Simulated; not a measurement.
**NaBe: before and after**

The calculation used an electronic-structure code, DFT PBE, scalar-relativistic, plane waves, PAW. All cells share a 420 eV cutoff and Γ-centred k meshes spaced at most 0.3 Å⁻¹ (0.19 for metals, 2π included).

The start was the CuAu (L1_0) type (P4/mmm, No. 123), relaxed within its symmetry. A cell of 8 atoms (4 times the primitive one) was then disturbed at random, relaxed without symmetry and relaxed once more on a fine mesh. The k mesh leaves about 4 meV/atom of noise in metals.

Before:

Space group P4/mmm (No. 123). a = 2.709 Å, b = 2.709 Å, c = 4.815 Å, α = 90.00°, β = 90.00°, γ = 90.00°
```tsv
atom	site	symmetry	x	y	z
Na	1d	4/mmm	0.5000	0.5000	0.5000
Be	1a	4/mmm	0.0000	0.0000	0.0000
```

After:

```
Na Be
1.0
     2.47846    0.00000    0.00000
    -0.03698    5.41459    0.00000
    -1.19281   -1.53357    5.29088
Na Be
2 2
Cartesian
  -0.0122 1.4141 0.9925
  1.2609 2.4669 4.2984
  1.2244 4.1691 1.9242
  0.0243 -0.2881 3.3667
```

Question: Is this a distortion of the same structure or a reconstruction, and what lowers the energy?

Answer: A reconstruction, from P4/mmm (No. 123) to P-1 (No. 2). Each Na has on average 2 Na contacts in place of 4, shorter on average (2.71 → 2.48 Å); each Be has on average 7 Na contacts in place of 8, longer on average (3.08 → 3.11 Å); Be–Be bonds form, at 2.13 Å.

Question: What does it gain?

Answer: 301 meV/atom, with the volume going from 17.67 to 17.75 Å³/atom. Against the elements the energy goes from 0.87 to 0.57 eV/atom, so the compound stays hypothetical.

Cost: 4 runs of about 22 core-minutes in all, on Arm Neoverse V1 (shared hosts).